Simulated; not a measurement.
Theory: DFT PBE, scalar-relativistic, plane waves, PAW, and for the lanthanide a 4f-in-core norm-conserving potential. All cells share a 770 eV cutoff and Γ-centred k meshes spaced at most about 0.3 Å⁻¹ (about 0.25 or finer for metals, 2π included). No spin polarisation.

All energies are static (0 K, no zero-point motion).

Question: Order these relaxed structures of NaErBr4 by energy, lowest first, with the energy over the lowest of them.
A. Space group P6/mmm (No. 191), hexagonal, a = 5.202 Å, c = 7.585 Å. Na has 12 Br at 3.69 Å and 2 Er at 3.79 Å; Er has 12 Br at 3.43 Å and 2 Na at 3.79 Å; Br is surrounded by 3 Br at 3.00 Å, 1 Br at 3.31 Å, 3 Er at 3.43 Å and 3 Na at 3.69 Å.
B. Space group P4/mmm (No. 123), tetragonal, a = 5.478 Å, c = 9.033 Å. Na is surrounded by 8 Br at 4.25 Å (long against the sum of covalent radii); around Er lie 6 Br at 2.74–2.76 Å; Br on a site of symmetry 4mm is surrounded by 1 Er at 2.76 Å, 1 Br at 3.52 Å, 4 Br at 3.88 Å and 4 Na at 4.25 Å; around Br on a site of symmetry mmm lie 2 Er at 2.74 Å.
C. Space group P4/mmm (No. 123), tetragonal, a = 4.943 Å, c = 7.281 Å. Na has 8 Br at 3.15 Å; around Er lie 8 Br at 2.99 Å; Br has 2 Er at 2.99 Å, 2 Na at 3.15 Å, 5 Br at 3.38–3.50 Å and 1 Br at 3.90 Å.

Answer: C (0 meV/atom), B (93 meV/atom), A (840 meV/atom). Counting Br atoms around Er and Na (those within 1.25 times the shortest such distance or 1.15 times the sum of covalent radii, 1.27 where that leaves under three; a plus sign parts nearer from farther groups; the shortest distance is added where it exceeds 1.18 times the sum of covalent radii): C has Na 8, Er 8; B has Na 8+8 from 4.3 Å, Er 6; A has Na 12 from 3.7 Å, Er 12. All come from invented guesses.

No dispersion correction is applied, so the spacing and binding between layers, chains or molecules are poorly described (P4/mmm at 45.2 Å³/atom), and this can change margins and order among such cells. Cells relaxed within their symmetry can be saddle points. Some candidate types were left out of the draw beforehand, so a known form may be missing.

The lanthanide is trivalent by construction, without f bands, f moments or other valences.
